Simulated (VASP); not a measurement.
# TiTe (F-43m) in VASP: a series of runs, part 2 of 2

VASP 6.6.1. The steps go on from the part before.

**4. Relaxation of the atoms, r2SCAN (atoms moved at random, drawn with an rms of 0.05 Å)**

Contents of run.py:

```python
from ase.calculators.vasp import Vasp
from ase.io import read
from ase.optimize import BFGSLineSearch

atoms = read('POSCAR')
calc = Vasp(
    directory='calc',
    xc='r2scan',
    pp='PBE',
    setups='recommended',
    prec='Accurate',
    encut=520,
    ediff=1e-06,
    ismear=0,
    sigma=0.05,
    lreal=False,
    lasph=True,
    nelm=60,
    algo='Normal',
    isif=2,
    lwave=True,
    lcharg=False,
    lmixtau=True,
    kpts=[5, 5, 5],
    gamma=True,
)
atoms.calc = calc
opt = BFGSLineSearch(atoms, trajectory='relax.traj')
converged = opt.run(fmax=0.005, steps=40)
print('converged:', converged)

print('energy (eV):', atoms.get_potential_energy())
print('free energy (eV):', atoms.get_potential_energy(force_consistent=True))
print('forces (eV/A):')
print(atoms.get_forces())
print('stress (eV/A^3, Voigt):', atoms.get_stress())
print('Fermi level (eV):', calc.get_fermi_level())
print('cell (A, degrees):', atoms.cell.cellpar())
print('volume (A^3):', atoms.get_volume())
print('scaled positions:')
print(atoms.get_scaled_positions())
```

Contents of POSCAR:

```
TiTe
1.0
    0.0000000000      3.3105989600      3.3105989600
    3.3105989600      0.0000000000      3.3105989600
    3.3105989600      3.3105989600      0.0000000000
Ti Te
1 1
Direct
    0.0022460000     -0.0002850000      0.0013300000
    0.2433370000      0.2427430000      0.2645590000
```

Potentials or basis: VASP PAW PBE potentials, release 64 (Ti_sv, Te).

The run is started by

```bash
python run.py
```

Standard output:

```text
Step[ FC]     Time          Energy          fmax
BFGSLineSearch:    0[  0] --:--:--      -38.355933       0.2771
BFGSLineSearch:    1[  1] --:--:--      -38.363897       0.0194
BFGSLineSearch:    2[  2] --:--:--      -38.363938       0.0006
converged: True
energy (eV): -38.3611677
free energy (eV): -38.36393847
forces (eV/A):
[[-0.00039913 -0.00039913  0.00023287]
 [ 0.00039913  0.00039913 -0.00023287]]
stress (eV/A^3, Voigt): [ 4.50456414e-02  4.50456414e-02  4.50487214e-02 -2.18780249e-05
 -2.18780249e-05  2.58938993e-06]
Fermi level (eV): 4.37275845
cell (A, degrees): [ 4.68189395  4.68189395  4.68189395 60.         60.         60.        ]
volume (A^3): 72.56876271920197
scaled positions:
[[0.99778738 0.99622163 0.00797442]
 [0.24779562 0.24623637 0.25791458]]
```

OUTCAR:

```text
ENCUT = 520.000000
   EDIFF = 1.00e-06
   METAGGA = R2SCAN
   PREC = Accurate
   ISIF = 2
   ISMEAR = 0
   NELM = 60
   LASPH = .TRUE.
   LREAL = .FALSE.

 ion  position               nearest neighbor table
   1  0.998  0.996  0.008-   2 2.87   2 2.87   2 2.87   2 2.87
   2  0.248  0.246  0.258-   1 2.87   1 2.87   1 2.87   1 2.87

  LATTYP: Found a face centered cubic cell.
 ALAT       =     6.6211979200

  Lattice vectors:

 A1 = (   0.0000000000,   3.3105989600,   3.3105989600)
 A2 = (   3.3105989600,   0.0000000000,   3.3105989600)
 A3 = (   3.3105989600,   3.3105989600,   0.0000000000)

Analysis of symmetry for initial positions (statically):
=====================================================================
 Subroutine PRICEL returns:
 Original cell was already a primitive cell.

 Routine SETGRP: Setting up the symmetry group for a
 face centered cubic supercell.

 Subroutine GETGRP returns: Found  2 space group operations
 (whereof  1 operations were pure point group operations)
 out of a pool of 48 trial point group operations.

The static configuration has the point symmetry C_1 .
 The point group associated with its full space group is C_1h.

Analysis of symmetry for dynamics (positions and initial velocities):
=====================================================================
 Subroutine PRICEL returns:
 Original cell was already a primitive cell.

 Routine SETGRP: Setting up the symmetry group for a
 face centered cubic supercell.

 Subroutine GETGRP returns: Found  2 space group operations
 (whereof  1 operations were pure point group operations)
 out of a pool of 48 trial point group operations.

The dynamic configuration has the point symmetry C_1 .
 The point group associated with its full space group is C_1h.

 Subroutine INISYM returns: Found  2 space group operations
 (whereof  1 operations are pure point group operations),
 and found     1 'primitive' translations

----------------------------------------------------------------------------------------

                                     Primitive cell

  volume of cell :      72.5688

  direct lattice vectors                    reciprocal lattice vectors
     0.000000000  3.310598960  3.310598960    -0.151030072  0.151030072  0.151030072
     3.310598960  0.000000000  3.310598960     0.151030072 -0.151030072  0.151030072
     3.310598960  3.310598960  0.000000000     0.151030072  0.151030072 -0.151030072

  length of vectors
[... 92 lines left out ...]
   PSTRESS=    0.0 pullay stress
   NELECT =      18.0000    total number of electrons
   NUPDOWN=      -1.0000    fix difference up-down
   EMIN   =  10.00;   EMAX   =-10.00  energy-range for DOS
   EFERMI =   0.00;   METHOD = LEGACY
   ISMEAR =     0;   SIGMA  =   0.05  broadening in eV -4-tet -1-fermi 0-gaus
   EFERMI_NEDOS =   21; number of points for ismear=-14 and -15
   IALGO  =     38    algorithm
   IMIX   =      4    mixing-type and parameters
     AMIX     =   0.40;   BMIX     =  1.00
     AMIX_MAG =   1.60;   BMIX_MAG =  1.00
  volume/ion in A,a.u.               =      36.28       244.86
  Fermi-wavevector in a.u.,A,eV,Ry     =   1.028606  1.943784 14.395379  1.058030
  Thomas-Fermi vector in A             =   2.162611
   LORBIT       =      0    0 simple, 1 ext, 2 COOP (PROOUT), +10 PAW based schemes
   METAGGA = R2SCAN    functional components
   LHFCALC =     F    Hartree Fock is set to
   AEXX    =    0.0000 exact exchange contribution
   IVDW    =     0    specifies the selected vdW correction
   LEPSILON=     F    determine dielectric tensor
   LRPA    =     F    only Hartree local field effects (RPA)
 non-spin polarized calculation
 Gauss-broadening in eV      SIGMA  =   0.05
  energy-cutoff  :      520.00
  volume of cell :       72.57
 maximum number of plane-waves:      1980
   NGX = 17   NGY = 17   NGZ = 17

 number of electron      18.0000001 magnetization

 Free energy of the ion-electron system (eV)
  ---------------------------------------------------
  ext. energy  EPLUGINS =         0.00000000
  ---------------------------------------------------
  free energy    TOTEN  =       -38.36393847 eV

  energy without entropy =      -38.35839693  energy(sigma->0) =      -38.36116770

 E-fermi :   4.3728     XC(G=0):  -8.6942

 val. band max:        4.3511359286   @ k =   0.0000  -0.2000   0.2000
 cond. band min:       4.4915739488   @ k =   0.2000   0.0000   0.0000
 fundamental gap:      0.1404380202
 Fermi energy:         4.3727584515

 k-point     1 :       0.0000    0.0000    0.0000
  band No.  band energies     occupation
      1     -55.9756      2.00000
      2     -31.2015      2.00000
      3     -31.2014      2.00000
      4     -31.2012      2.00000
      5      -8.1491      2.00000
      6       1.0596      2.00000
      7       1.0597      2.00000
      8       1.0600      2.00000
      9       4.5402      0.00000
     10       4.5402      0.00000
     11       5.5763      0.00000
     12       6.5978      0.00000
     13       6.5980      0.00000
[... 354 lines left out ...]
  band No.  band energies     occupation
      1     -55.9755      2.00000
      2     -31.2049      2.00000
      3     -31.2028      2.00000
      4     -31.2019      2.00000
      5      -7.8245      2.00000
      6       0.0790      2.00000
      7       0.8259      2.00000
      8       1.1518      2.00000
      9       4.3511      1.45956
     10       4.6013      0.00000
     11       4.9371      0.00000
     12       5.3637      0.00000
     13       6.1353      0.00000

 [... further k-points ...]

------------------------ aborting loop because EDIFF is reached ----------------------------------------

  FORCE on cell =-STRESS in cart. coord.  units (eV):
  Direction    XX          YY          ZZ          XY          YZ          ZX
  --------------------------------------------------------------------------------------
  -------------------------------------------------------------------------------------
  Total       -3.2689050     -3.2689050     -3.2691285     -0.0001879      0.0015844      0.0015877
  in kB      -72.1710736    -72.1710736    -72.1760083     -0.0041487      0.0349799      0.0350525
  external PRESSURE =     -72.1727185 kB  Pullay stress =       0.0000000 kB

 VOLUME and BASIS-vectors are now :
 -----------------------------------------------------------------------------
  energy-cutoff  :      520.00
  volume of cell :       72.57
      direct lattice vectors                 reciprocal lattice vectors
     0.000000000  3.310598960  3.310598960    -0.151030072  0.151030072  0.151030072
     3.310598960  0.000000000  3.310598960     0.151030072 -0.151030072  0.151030072
     3.310598960  3.310598960  0.000000000     0.151030072  0.151030072 -0.151030072

 POSITION                                       TOTAL-FORCE (eV/Angst)
 -----------------------------------------------------------------------------------
      3.32449      3.32967      6.60136        -0.000399     -0.000399      0.000233
      1.66904      1.67420      1.63554         0.000399      0.000399     -0.000233
 -----------------------------------------------------------------------------------
    total drift:                               -0.001952      0.003642     -0.000299

  FREE ENERGIE OF THE ION-ELECTRON SYSTEM (eV)
  ---------------------------------------------------
  free  energy   TOTEN  =       -38.3639384707 eV

  energy  without entropy=      -38.3583969343  energy(sigma->0) =      -38.36116770
```

INCAR:

```text
ENCUT = 520.000000
SIGMA = 0.050000
EDIFF = 1.00e-06
ALGO = Normal
METAGGA = R2SCAN
PREC = Accurate
ISIF = 2
ISMEAR = 0
NELM = 60
LASPH = .TRUE.
LCHARG = .FALSE.
LWAVE = .TRUE.
LMIXTAU = .TRUE.
LREAL = .FALSE.
```

Wall time 4.3 min (1 thread of Intel Xeon 6975P-C (Granite Rapids), shared host); peak memory 0.24 GiB.

Results:

```
Free energy               : -38.3639 eV
Energy gained by relaxing : 4.0 meV/atom
Ionic steps               : 3
Pressure after relaxing   : -7.2 GPa
Band gap on the k mesh    : none (metal or under the smearing width)
```

The path:
```csv
step,energy change (eV),largest force (eV/Å),pressure (GPa)
1,0.0000,0.2771,-7.17
2,-0.0079,0.0194,-7.21
3,-0.0079,0.0006,-7.22
```

Final structure:
```
CELL_PARAMETERS angstrom
0.00000 3.31060 3.31060
3.31060 0.00000 3.31060
3.31060 3.31060 0.00000
ATOMIC_POSITIONS crystal
Ti 0.99779 0.99622 0.00797
Te 0.24780 0.24624 0.25791
```

Levels at points of the mesh, in eV from the Fermi level:
```
           k point  band 5  band 6  band 7  band 8  band 9  band 10  band 11  band 12  band 13
(0.00, 0.00, 0.00)  -12.52   -3.31   -3.31   -3.31    0.17     0.17     1.20     2.23     2.23
```

Caveat: the PAW data sets were made with another functional, which shifts forces and pressure a little. Spin-orbit coupling is left out, which matters for the levels of Te.

**5. Relaxation of cell and atoms, SCAN0**

Contents of POSCAR:

```
TiTe
1.0
    0.0000000000      3.3105989600      3.3105989600
    3.3105989600      0.0000000000      3.3105989600
    3.3105989600      3.3105989600      0.0000000000
Ti Te
1 1
Direct
    0.0000000000      0.0000000000      0.0000000000
    0.2500000000      0.2500000000      0.2500000000
```

Contents of INCAR.step1:

```
PREC     = Accurate       # precision mode
ENCUT    = 600            # plane-wave cutoff, eV
EDIFF    = 1E-5           # SCF threshold, eV
ISMEAR   = 0              # smearing method
SIGMA    = 0.05           # smearing width, eV
LREAL    = F              # projectors in reciprocal space
LASPH    = T              # aspherical terms in the spheres
NELM     = 100            # most SCF steps
ALGO     = Normal         # electronic algorithm
LWAVE    = T              # write WAVECAR
LCHARG   = F              # write CHGCAR
GGA      = PE             # functional
```

Contents of INCAR.step2:

```
PREC     = Accurate       # precision mode
ENCUT    = 600            # plane-wave cutoff, eV
EDIFF    = 1E-6           # SCF threshold, eV
ISMEAR   = 0              # smearing method
SIGMA    = 0.05           # smearing width, eV
LREAL    = F              # projectors in reciprocal space
LASPH    = T              # aspherical terms in the spheres
NELM     = 100            # most SCF steps
ALGO     = Normal         # electronic algorithm
ISIF     = 3              # what is computed and relaxed
LWAVE    = F              # write WAVECAR
LCHARG   = F              # write CHGCAR
METAGGA  = SCAN           # meta-GGA
LHFCALC  = T              # exact exchange
AEXX     = 0.25           # exact-exchange fraction
LMIXTAU  = T            
PRECFOCK = Fast         
HFRCUT   = -1           
IBRION   = 2              # ionic algorithm
NSW      = 60             # ionic steps
EDIFFG   = -0.02          # ionic threshold
ISTART   = 1
```

Contents of KPOINTS:

```
regular mesh
0
Gamma
  4 4 4
```

Potentials or basis: VASP PAW PBE potentials, release 64 (Ti_sv, Te).

The run is started by

```bash
cat potpaw_PBE.64/Ti_sv/POTCAR potpaw_PBE.64/Te/POTCAR > POTCAR
cp INCAR.step1 INCAR
mpirun -np 1 vasp_std > vasp.out
cp INCAR.step2 INCAR
mpirun -np 1 vasp_std > vasp.out
```

OUTCAR:

```text
PREC = Accurate
   ENCUT = 600
   EDIFF = 1E-6
   ISMEAR = 0
   LREAL = F
   LASPH = T
   NELM = 100
   ISIF = 3
   METAGGA = SCAN
   LHFCALC = T
   AEXX = 0.25
   PRECFOCK = Fast
   IBRION = 2
   NSW = 60
   EDIFFG = -0.02
   ISTART = 1

 ion  position               nearest neighbor table
   1  0.000  0.000  0.000-   2 2.87   2 2.87   2 2.87   2 2.87
   2  0.250  0.250  0.250-   1 2.87   1 2.87   1 2.87   1 2.87

  LATTYP: Found a face centered cubic cell.
 ALAT       =     6.6211979200

  Lattice vectors:

 A1 = (   0.0000000000,   3.3105989600,   3.3105989600)
 A2 = (   3.3105989600,   0.0000000000,   3.3105989600)
 A3 = (   3.3105989600,   3.3105989600,   0.0000000000)

Analysis of symmetry for initial positions (statically):
=====================================================================
 Subroutine PRICEL returns:
[... 182 lines left out ...]
      7       0.0709      2.00000
      8       0.0709      2.00000
      9       5.6481      0.00000
     10       5.6504      0.00000
     11       5.7641      0.00000
     12       7.2886      0.00000
     13       7.2888      0.00000
[... 289 lines left out ...]
--------------------------------------- Ionic step        6  -------------------------------------------

 number of electron      18.0000001 magnetization

 Free energy of the ion-electron system (eV)
  ---------------------------------------------------
  ext. energy  EPLUGINS =         0.00000000
  ---------------------------------------------------
  free energy    TOTEN  =       -46.63330254 eV

  energy without entropy =      -46.63164624  energy(sigma->0) =      -46.63247439

 E-fermi :   6.4724     XC(G=0):  -7.6363

 val. band max:        6.1750758099   @ k =  -0.2500   0.2500   0.0000
 cond. band min:       6.5066350415   @ k =  -0.2500   0.5000   0.2500
 fundamental gap:      0.3315592316
 Fermi energy:         6.4724315240

 k-point     1 :       0.0000    0.0000    0.0000
  band No.  band energies     occupation
      1     -58.5896      2.00000
      2     -32.4878      2.00000
      3     -32.4877      2.00000
      4     -32.4854      2.00000
      5      -8.7644      2.00000
      6       1.5316      2.00000
      7       1.5316      2.00000
      8       1.5320      2.00000
      9       7.3653      0.00000
     10       7.3677      0.00000
     11       8.5780      0.00000
     12      10.3684      0.00000
     13      10.3686      0.00000
[... 139 lines left out ...]
  FREE ENERGIE OF THE ION-ELECTRON SYSTEM (eV)
  ---------------------------------------------------
  free  energy   TOTEN  =       -46.6333025370 eV

  energy  without entropy=      -46.6316462437  energy(sigma->0) =      -46.63247439

 reached required accuracy - stopping structural energy minimisation
```

OUTCAR.step1:

```text
PREC = Accurate
   ENCUT = 600
   EDIFF = 1E-5
   ISMEAR = 0
   LREAL = F
   LASPH = T
[... 330 lines left out ...]
 -----------------------------------------------------------------------------------
      0.00000      0.00000      0.00000        -0.000000      0.000000      0.000000
      1.65530      1.65530      1.65530         0.000000     -0.000000     -0.000000
 -----------------------------------------------------------------------------------
    total drift:                                0.000000      0.000000      0.000000

  FREE ENERGIE OF THE ION-ELECTRON SYSTEM (eV)
  ---------------------------------------------------
  free  energy   TOTEN  =       -10.7890093895 eV

  energy  without entropy=      -10.7765766104  energy(sigma->0) =      -10.78279300
```

OSZICAR.step1:

```text
N       E                     dE             d eps       ncg     rms          rms(c)
DAV:   1     0.136824165246E+03    0.13682E+03   -0.89893E+03   208   0.141E+03
DAV:   2     0.543934678121E+00   -0.13628E+03   -0.13350E+03   208   0.339E+02
DAV:   3    -0.117061281041E+02   -0.12250E+02   -0.12145E+02   332   0.992E+01
DAV:   4    -0.123038217948E+02   -0.59769E+00   -0.57282E+00   280   0.190E+01
DAV:   5    -0.123329104712E+02   -0.29089E-01   -0.29015E-01   295   0.352E+00    0.782E+00
DAV:   6    -0.111839492004E+02    0.11490E+01   -0.19303E+01   317   0.340E+01    0.526E+00
DAV:   7    -0.107951035061E+02    0.38885E+00   -0.30351E+00   291   0.172E+01    0.189E+00
DAV:   8    -0.107930731845E+02    0.20303E-02   -0.16782E-01   252   0.341E+00    0.475E-01
DAV:   9    -0.107888449198E+02    0.42283E-02   -0.21378E-02   290   0.155E+00    0.219E-01
DAV:  10    -0.107889554743E+02   -0.11055E-03   -0.23618E-03   259   0.353E-01    0.136E-01
DAV:  11    -0.107890092961E+02   -0.53822E-04   -0.17024E-04   282   0.141E-01    0.275E-02
DAV:  12    -0.107890093895E+02   -0.93406E-07   -0.25768E-05   220   0.404E-02
   1 F= -.10789009E+02 E0= -.10782793E+02  d E =-.124328E-01
```

Run time: 25 min. Hardware: 1 thread of Intel Xeon 6975P-C (Granite Rapids), shared host; peak memory 0.27 GiB.

What came out:

```yaml
Free_energy: -46.6333 eV
Relaxed_volume: 29.02 Å³/atom
Relaxed_cell: a = 4.346 Å, b = 4.346 Å, c = 4.346 Å, α = 60.00°, β = 60.00°, γ = 60.00°
Space_group_after_relaxing_to_0.05_Å: F-43m (No. 216)
Energy_gained_by_relaxing: 212.8 meV/atom
Ionic_steps: 6
Pressure_after_relaxing: 0.0 GPa
Band_gap_on_the_k_mesh: none (metal or under the smearing width)
```

Step by step:
```tsv
step	energy change (eV)	largest force (eV/Å)	pressure (GPa)	volume (Å³)
1	0.0000	0.0000	-8.82	72.57
2	-0.3448	0.0000	6.31	53.54
3	-0.4236	0.0000	-0.82	58.75
4	-0.4256	0.0000	-0.15	58.08
5	-0.4255	0.0000	0.15	57.81
6	-0.4256	0.0000	-0.01	58.03
```

Final structure:
```yaml
crystal:
  lattice:
    - [0.00000, 3.07290, 3.07290]
    - [3.07290, 0.00000, 3.07290]
    - [3.07290, 3.07290, 0.00000]
  atoms:
    - { symbol: Ti, position: [0.00000, 0.00000, 0.00000] }
    - { symbol: Te, position: [0.25000, 0.25000, 0.25000] }
```

Levels at points of the mesh, in eV from the Fermi level:
```csv
k point,band 5,band 6,band 7,band 8,band 9,band 10,band 11,band 12,band 13
"(0.00, 0.00, 0.00)",-15.24,-4.94,-4.94,-4.94,0.89,0.90,2.11,3.90,3.90
"(0.50, 0.00, 0.00)",-14.43,-6.95,-4.74,-4.74,0.33,0.94,0.94,2.12,2.12
"(0.50, 0.50, 0.00)",-14.16,-6.85,-4.75,-4.75,-1.80,0.80,1.00,1.00,1.50
```

Caveat: the k mesh is coarse (spacing up to 0.41 Å⁻¹), so the values aren't converged, least of all with exact exchange; the volume moved by over 15 % at a fixed basis, so the end points are rough; the PAW data sets were made with another functional, which shifts forces and pressure a little. Spin-orbit coupling is left out, which matters for the levels of Te.

**6. The reference run**

An earlier run on the cell as given: functional PBE; potentials or basis VASP PAW PBE potentials, release 64 (Ti_sv, Te); cutoff 520 eV; k mesh 7 × 7 × 7; occupations fermi-dirac, width 0.05 eV; no spin polarisation.

- Pressure: -6.2 GPa
- Band gap on the k mesh: none (metal or under the smearing width)

**7. The runs side by side**

| task | level | cell | k mesh | cutoff (eV) | smearing | optimiser | grid for exact exchange (PRECFOCK) | exchange at q = 0 | mesh quality | gap on the mesh (eV) | pressure (GPa) | relaxed volume (Å³/atom) |
| --- | --- | --- | --- | --- | --- | --- | --- | --- | --- | --- | --- | --- |
| relaxation of cell and atoms | SCAN | relaxed | 7 × 7 × 7 | 600 | gaussian 0.05 eV | - | - | - | not flagged | none | 0.0 | 30.00 |
| relaxation of cell and atoms | r2SCAN+D4 | relaxed | 7 × 7 × 7 | 600 | gaussian 0.05 eV | - | - | - | not flagged | none | 0.0 | 29.83 |
| relaxation of the atoms | r2SCAN | atoms relaxed from: atoms moved at random, drawn with an rms of 0.05 Å | 5 × 5 × 5 | 520 | gaussian 0.05 eV | BFGSLineSearch | - | - | not flagged | none | -7.2 | - |
| relaxation of cell and atoms | SCAN0 | relaxed | 4 × 4 × 4 | 600 | gaussian 0.05 eV | - | Fast | truncated | coarse | none | 0.0 | 29.02 |
| single point | PBE | as given | 7 × 7 × 7 | 520 | fermi-dirac 0.05 eV | - | - | - | not flagged | none | -6.2 | - |

Alike in all rows: potentials or basis VASP PAW PBE potentials, release 64 (Ti_sv, Te); no spin polarisation.

Caveats: some runs use coarse meshes; the PAW data sets were made with another functional, which shifts forces and pressure a little (some runs); the volume moved by over 15 % at a fixed basis, so the end points are rough (some runs); pairwise dispersion overbinds metals, which lowers pressure and volume (some runs).

Total energies depend on the potentials used, so only differences within one code and one set of settings carry meaning.
